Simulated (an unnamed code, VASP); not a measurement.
# Al26CoN27 (Co_Al) in two plane-wave programs, part 2 of 2

One calculation is typed for both programs; each brings its own data sets. How far apart do they land? Of the first pair: The structure shown is the start of the unnamed-code relaxation below; VASP solves that cell, so the two are compared at the walk's first step.

VASP 6.6.1 and the unnamed code.

So far: The starting structure; the unnamed code: relaxation, r2SCAN.

## Step 3: VASP: single point, r2SCAN, start cell, pair 1

Level of this step: r2SCAN, spin-polarised from a ferromagnetic start; plane waves and PAW (Al, N, Co) (VASP).

The same cell, functional and mesh now go to VASP, with its own data sets.

Lines of VASP's logs that name or quote its potential files are left out.

File INCAR:

```
SYSTEM = Al26CoN27
PREC = Accurate
ENCUT = 580
EDIFF = 1E-06
NELM = 200
ISMEAR = 0
SIGMA = 0.01
LREAL = Auto
ALGO = Normal
METAGGA = R2SCAN
LASPH = .TRUE.
NELECT = 221
NBANDS = 152
ISPIN = 2
MAGMOM = 0 0 0 0 0 -0 0 -0 0 -0 0 -0 0 -0 0 -0 0 0 0 -0 0 0 0 -0 0 -0 -0 0 -0 0 0 -0 -0 -0 0.01 -0.01 -0 0.01 -0 -0 0.01 0.01 0.01 0.07 0 -0 -0.01 -0 0 -0 -0.01 -0 0.01 0.73
LMAXMIX = 4
LORBIT = 11
LWAVE = .FALSE.
LCHARG = .FALSE.
ISIF = 2
ISYM = 0
NUPDOWN = 1
GGA_COMPAT = .FALSE.
LMIXTAU = .TRUE.
NCORE = 2
```

File POSCAR:

```
Al26CoN27
1.0
    0.0000000000      6.5541898631      6.5541898631
    6.5541898631      0.0000000000      6.5541898631
    6.5541898631      6.5541898631      0.0000000000
Al N Co
26 27 1
Direct
    0.0011414836      0.9988173214      0.9947530510
    0.9938924565      0.0043753691      0.3338452266
    0.9958457108      0.0028352856      0.6713281263
    0.9936347587      0.3339448575      0.0022626748
    0.9987048743      0.3392183544      0.3286559506
    0.0047099643      0.3352223609      0.6610572917
    0.9997850230      0.6659890988      0.0057985809
    0.9967756503      0.6715925373      0.3291592165
    0.0002642584      0.6656863916      0.6616903219
    0.3346280846      0.0004861013      0.0043392091
    0.3361539788      0.9934380906      0.3349002769
    0.3291079516      0.0036782578      0.6705914982
    0.3318774014      0.3391159772      0.9952600549
    0.3395962806      0.3297291572      0.3308978753
    0.3333700344      0.3395077876      0.6641865114
    0.3359242784      0.6714603318      0.9955206516
    0.3362881677      0.6693314646      0.3268783091
    0.6627886269      0.0005084534      0.9973707658
    0.6649814227      0.9954149177      0.3391773120
    0.6714024299      0.0009191067      0.6607622133
    0.6720200501      0.3292901251      0.9968617021
    0.6627881692      0.3353113880      0.3299571030
    0.6711144462      0.3314190686      0.6614287335
    0.6632640480      0.6631509906      0.0011866455
    0.6685334254      0.6713998361      0.3323278766
    0.6730039245      0.6661260341      0.6630815693
    0.0818664871      0.0858366193      0.0877770574
    0.0792947734      0.0855442109      0.4133775580
    0.0783288264      0.0841600581      0.7486434025
    0.0808809343      0.4135881103      0.0898007248
    0.0820858125      0.4230579306      0.4129628614
    0.0858844513      0.4168985118      0.7534954133
    0.0875794739      0.7478258339      0.0863773421
    0.0860407635      0.7474492809      0.4118793560
    0.0828257971      0.7508381818      0.7444875876
    0.4196337850      0.0807455248      0.0785270965
    0.4122194438      0.0830327640      0.4227188345
    0.4118746262      0.0886081289      0.7478490252
    0.4102526866      0.4194774728      0.0862893831
    0.4214938929      0.4186056641      0.4153140292
    0.4191559990      0.4101577855      0.7511276150
    0.4182383418      0.7495897438      0.0879911190
    0.4216323539      0.7457360257      0.4190645308
    0.4107631235      0.7492069352      0.7529645316
    0.7522447630      0.0787061423      0.0807225624
    0.7521617626      0.0791010042      0.4217926331
    0.7555022212      0.0780721967      0.7495519817
    0.7557559521      0.4116932918      0.0830558790
    0.7441854145      0.4160379173      0.4211601369
    0.7484449036      0.4232007400      0.7480981025
    0.7557252847      0.7455089190      0.0812184284
    0.7457610478      0.7555991821      0.4139923555
    0.7535464494      0.7458657137      0.7465286484
    0.3378396181      0.6644845650      0.6694050816
```

File KPOINTS:

```
Points of the shifted mesh
1
Reciprocal
 0.2500000000  0.2500000000  0.2500000000 1
```

PAW data sets: Al, N and Co (PBE family, release 64).

Started as:

```
$ mpirun -np 8 vasp_std
```

Numbers of over 12 decimals in the logs are rounded to 6 here.

The log of the run:

```text
[banner, memory and clock lines left out]
running    8 mpi-ranks, on    1 nodes
[...]
|                                                                             |
|               ----> ADVICE to this user running VASP <----                  |
|                                                                             |
|     You enforced a specific xc type in the INCAR file but a different       |
|     [... a line on the potential file left out ...]
|     I HOPE YOU KNOW WHAT YOU ARE DOING!                                     |
|                                                                             |

 LDA part: xc-table for (None), standard interpolation
 POSCAR, INCAR and KPOINTS ok, starting setup
[...]
entering main loop
       N       E                     dE             d eps       ncg     rms          rms(c)
DAV:   1     0.106099979055E+04    0.10610E+04   -0.11063E+05   608   0.150E+03
DAV:   2    -0.502930949187E+03   -0.15639E+04   -0.14855E+04   736   0.316E+02
DAV:   3    -0.647044771566E+03   -0.14411E+03   -0.14002E+03   712   0.109E+02
DAV:   4    -0.651458549998E+03   -0.44138E+01   -0.43458E+01   736   0.213E+01
DAV:   5    -0.651594151216E+03   -0.13560E+00   -0.13540E+00   792   0.351E+00BRMIX: very serious problems
 the old and the new charge density differ
 old charge density:   222.00000 new  221.00000
    0.621E+01
DAV:   6    -0.624818700444E+03    0.26775E+02   -0.62104E+02   792   0.103E+02    0.163E+02
DAV:   7    -0.582149713924E+03    0.42669E+02   -0.18362E+02   696   0.361E+01    0.715E+01
DAV:   8    -0.527954012336E+03    0.54196E+02   -0.82443E+01   808   0.127E+02    0.208E+01
DAV:   9    -0.522046686681E+03    0.59073E+01   -0.19176E+01   800   0.163E+01    0.134E+01
[...]
DAV:  22    -0.522480367082E+03   -0.54987E-05   -0.53959E-05   896   0.322E-02    0.128E-02
DAV:  23    -0.522480369890E+03   -0.28074E-05   -0.17505E-05   808   0.172E-02    0.672E-03
DAV:  24    -0.522480370224E+03   -0.33468E-06   -0.76436E-06   576   0.105E-02
   1 F= -.52248037E+03 E0= -.52248037E+03  d E =-.327735E-13  mag=     1.0000
```

From OUTCAR (step 3):

```text
  FREE ENERGIE OF THE ION-ELECTRON SYSTEM (eV)
  ---------------------------------------------------
  free  energy   TOTEN  =      -522.4803702244 eV

  energy  without entropy=     -522.4803702244  energy(sigma->0) =     -522.48037022

 magnetization (x)
# of ion       s       p       d       tot
------------------------------------------
    1        0.000  -0.000   0.000   0.000
    2        0.000   0.000   0.000   0.000
    3        0.001   0.001   0.000   0.001
    4        0.000   0.000   0.000   0.000
    5        0.000  -0.000   0.000   0.000
    6       -0.000  -0.000   0.000  -0.000
    7        0.001   0.000   0.000   0.001
    8       -0.000  -0.000   0.000  -0.000
    9        0.002   0.002   0.000   0.004
   10        0.000   0.000   0.000   0.000
   11        0.000   0.000   0.000   0.001
   12       -0.001  -0.002   0.000  -0.002
   13        0.000   0.000   0.000   0.000
[...]
--------------------------------------------------
tot          0.027   0.057   0.823   0.907
```

The cell holds one magnetic atom, so no antiferromagnetic order fits into it. The cell is charged against a uniform background.

The run ends at a pressure of -2.29 GPa, with forces up to 2.2 eV/Å.

## Step 4: Comparison

Known differences besides the potentials themselves: VASP starts from the moments at which the unnamed code ended; VASP keeps PBE cores, the unnamed code makes them for the functional; fixed occupations in the unnamed code, narrow Gaussian smearing in VASP; the cutoff is 500 eV in the unnamed code and 580 eV in VASP (PREC = Accurate, projectors in real space). Total energies have different zeros and are not compared.

Forces on 10 of the 54 atoms, those with the largest forces and the largest differences (eV/Å; atoms numbered as in POSCAR):

| atom | unnamed code x, y, z | VASP x, y, z |
| --- | --- | --- |
| Al3 | -1.626, -0.758, 1.208 | -1.647, -0.749, 1.217 |
| Al10 | -0.483, -1.658, -0.616 | -0.490, -1.665, -0.621 |
| Al11 | 1.726, -1.197, 0.307 | 1.732, -1.193, 0.309 |
| Al13 | 1.001, 0.959, -1.236 | 1.007, 0.953, -1.229 |
| Al16 | 0.617, 0.996, -1.487 | 0.610, 1.000, -1.488 |
| Al17 | 0.485, 0.444, -1.673 | 0.493, 0.460, -1.681 |
| N30 | -0.676, -1.116, 1.309 | -0.687, -1.128, 1.313 |
| N35 | -0.009, 1.323, 0.325 | 0.045, 1.276, 0.279 |
| N41 | 0.558, -0.574, 1.047 | 0.511, -0.535, 1.004 |
| N43 | 0.243, -0.369, -0.755 | 0.191, -0.427, -0.711 |

The forces differ by 15 meV/Å r.m.s., which is 2.0 % of the r.m.s. force of 0.769 eV/Å (both taken over all components). Moments aren't recorded for both runs of this pair, so they may hold unlike magnetic states. The cell carries a charge of +1 e against a uniform background, so its pressure also hangs on how the neutralising background is counted, and in a defect's cell a gap may be the spacing between its levels.

## Step 5: unnamed code: relaxation, r2SCAN

This run makes the geometry at which the two programs are then compared.

The structure compared here is the end of the unnamed-code relaxation.

This is the run of step 2 again, met here at its other cell.

## Step 6: VASP: single point, r2SCAN, relaxed atoms in a fixed cell, pair 2

The same cell, functional and mesh now go to VASP, with its own data sets.

INCAR is that of step 3.

File POSCAR:

```
Al26CoN27
1.0
    0.0000000000      6.5541898600      6.5541898600
    6.5541898600      0.0000000000      6.5541898600
    6.5541898600      6.5541898600      0.0000000000
Al N Co
26 27 1
Direct
    0.9999478963      0.0004107954      0.9997421422
    0.9995954905      0.0000348000      0.3321530741
    0.0016136753      0.0038834670      0.6634378018
    0.9995848618      0.3328275890      0.9993709457
    0.0000052054      0.3331924337      0.3325042634
    0.9998560545      0.3332303446      0.6658116852
    0.0016074024      0.6641049833      0.0032104298
    0.9998673124      0.6664902867      0.3325382757
    0.0000967666      0.6640972613      0.6634288461
    0.3326967444      0.0001831002      0.9995009184
    0.3309190194      0.0038217059      0.3340663134
    0.3328943348      0.0023779449      0.6655072525
    0.3308996968      0.3347680090      0.0031280623
    0.3332280465      0.3331366656      0.3324208598
    0.3308542714      0.3332394485      0.6633348971
    0.3328896670      0.6662090512      0.0016672974
    0.3308779070      0.6640307932      0.3325388276
    0.6674766343      0.0006516329      0.9999649760
    0.6671366116      0.0003831297      0.3325120175
    0.6669831486      0.0001854687      0.6652299537
    0.6671190502      0.3332152104      0.9996930073
    0.6668421404      0.3327835838      0.3320939391
    0.6707208166      0.3347373149      0.6633715797
    0.6669928183      0.6658887956      0.9995072448
    0.6707331388      0.6640644368      0.3340316033
    0.6690043257      0.6662289675      0.6655304242
    0.0837979326      0.0835469047      0.0828839409
    0.0834117929      0.0835471841      0.4159292194
    0.0839449142      0.0834750957      0.7496902399
    0.0833975282      0.4166105389      0.0828705787
    0.0833772152      0.4166471805      0.4159552210
    0.0830848785      0.4163427239      0.7494356752
    0.0839538377      0.7503629712      0.0827818926
    0.0831092130      0.7500979801      0.4156652060
    0.0880928756      0.7471868729      0.7465156792
    0.4172462032      0.0836494600      0.0829571901
    0.4170765834      0.0833600568      0.4165536123
    0.4172788247      0.0842934848      0.7497854340
    0.4170685237      0.4172678400      0.0826432749
    0.4168894863      0.4162785474      0.4155798200
    0.4139437887      0.4211348286      0.7463619512
    0.4172818701      0.7504646349      0.0835988250
    0.4139747864      0.7470612180      0.4204398755
    0.4176715642      0.7512046045      0.7504549934
    0.7504632588      0.0837328018      0.0830532938
    0.7503270083      0.0835199825      0.4163200093
    0.7505090122      0.0836335672      0.7497227307
    0.7503152120      0.4169985398      0.0828449566
    0.7503737167      0.4165769414      0.4158780097
    0.7500792375      0.4172903208      0.7496300361
    0.7505082188      0.7504037196      0.0829465848
    0.7501058107      0.7503162742      0.4165865387
    0.7511171704      0.7504702795      0.7497970985
    0.3339727989      0.6669455027      0.6662732423
```

KPOINTS is that of step 3.

Started as:

```
$ mpirun -np 8 vasp_std
```

The log of the run:

```text
[banner, memory and clock lines left out]
running    8 mpi-ranks, on    1 nodes
[...]
[... a notice as in an earlier step ...]

 LDA part: xc-table for (None), standard interpolation
 POSCAR, INCAR and KPOINTS ok, starting setup
[...]
entering main loop
       N       E                     dE             d eps       ncg     rms          rms(c)
DAV:   1     0.105712520141E+04    0.10571E+04   -0.11067E+05   608   0.150E+03
DAV:   2    -0.503793772664E+03   -0.15609E+04   -0.14822E+04   728   0.315E+02
DAV:   3    -0.647294200101E+03   -0.14350E+03   -0.13933E+03   712   0.107E+02
DAV:   4    -0.651722570221E+03   -0.44284E+01   -0.43548E+01   736   0.213E+01
DAV:   5    -0.651868359857E+03   -0.14579E+00   -0.14552E+00   808   0.350E+00BRMIX: very serious problems
 the old and the new charge density differ
 old charge density:   222.00000 new  221.00000
    0.616E+01
DAV:   6    -0.621263603404E+03    0.30605E+02   -0.56973E+02   752   0.935E+01    0.163E+02
DAV:   7    -0.580581394391E+03    0.40682E+02   -0.17579E+02   712   0.349E+01    0.696E+01
DAV:   8    -0.528914977868E+03    0.51666E+02   -0.83763E+01   800   0.108E+02    0.200E+01
DAV:   9    -0.523322743936E+03    0.55922E+01   -0.19361E+01   816   0.166E+01    0.123E+01
[...]
DAV:  21    -0.524138169572E+03   -0.22399E-04   -0.12797E-04   856   0.459E-02    0.142E-02
DAV:  22    -0.524138173582E+03   -0.40093E-05   -0.32944E-05   896   0.195E-02    0.101E-02
DAV:  23    -0.524138173643E+03   -0.60943E-07   -0.62670E-06   632   0.771E-03
   1 F= -.52413817E+03 E0= -.52413817E+03  d E =-.478814E-43  mag=     1.0000
```

OUTCAR, selected parts (step 6):

```text
  FREE ENERGIE OF THE ION-ELECTRON SYSTEM (eV)
  ---------------------------------------------------
  free  energy   TOTEN  =      -524.1381736426 eV

  energy  without entropy=     -524.1381736426  energy(sigma->0) =     -524.13817364

 magnetization (x)
# of ion       s       p       d       tot
------------------------------------------
    1        0.000  -0.000   0.000  -0.000
    2        0.000   0.000   0.000   0.000
    3        0.000   0.000   0.000   0.001
    4        0.000   0.000   0.000   0.000
    5        0.000   0.000   0.000   0.000
    6       -0.000  -0.000   0.000  -0.000
    7        0.000   0.000   0.000   0.001
    8       -0.000  -0.000   0.000  -0.000
    9        0.002   0.002   0.000   0.004
   10       -0.000   0.000   0.000   0.000
   11        0.000   0.000   0.000   0.001
   12       -0.001  -0.002   0.000  -0.002
   13        0.000   0.000   0.000   0.001
[...]
--------------------------------------------------
tot          0.026   0.110   0.756   0.893
```

The run ends at a pressure of -3.09 GPa, with forces up to 0.11 eV/Å.

## Step 7: Side by side

What differs besides the data sets and the points named for the pairs above, as far as they apply: site moments are counted in spheres of each program's own size. Total energies have different zeros and are not compared.

Compared:

| quantity | unnamed code | VASP | difference |
| --- | --- | --- | --- |
| total moment, fixed by the input (μB) | 1.00 | 1.00 | 0.00 |
| moment on Co54 (μB) | 0.73 | 0.80 | -0.07 |
| moment on N44 (μB) | 0.07 | 0.07 | 0.00 |

The largest component of a force difference here is 66 meV/Å. The cell carries a charge of +1 e against a uniform background, so its pressure also hangs on how the neutralising background is counted, and in a defect's cell a gap may be the spacing between its levels.

## Step 8: Results

```yaml
r_m_s_force_difference_single_point_r2scan_start_cell_pair_1: 2.0 % of the r.m.s. force
r_m_s_force_difference_single_point_r2scan_relaxed_atoms_in_a_fixed_cell_pair_2: 17 meV/Å
```

In words: The r.m.s. force difference is 17 meV/Å (single point, r2SCAN, relaxed atoms in a fixed cell, pair 2), beyond the 12 meV/Å picked in this series as the mark of a large difference. The data sets hold unlike numbers of valence electrons (229 in the unnamed code and 221 in VASP), so part of the differences may come from the potentials. What causes the difference of the single point, r2SCAN, relaxed atoms in a fixed cell, pair 2 pair stays open here. How closely two codes agree says nothing of how well the functional describes the real material.

[Lines on the potential files, build, host, timing and source positions are cut from VASP's logs without a mark.]

[Logs are printed without paths, hosts, clocks, repeated set-up lines and the standing remarks that a program may print on its own settings, such as how far it seeks lower states.]

[Hosts, paths, dates, database ids (printed as entryN), source tags and the programs' standing remarks are cut or masked in the printed files.]

[VASP runs that did not converge can be left out without a line of their own.]
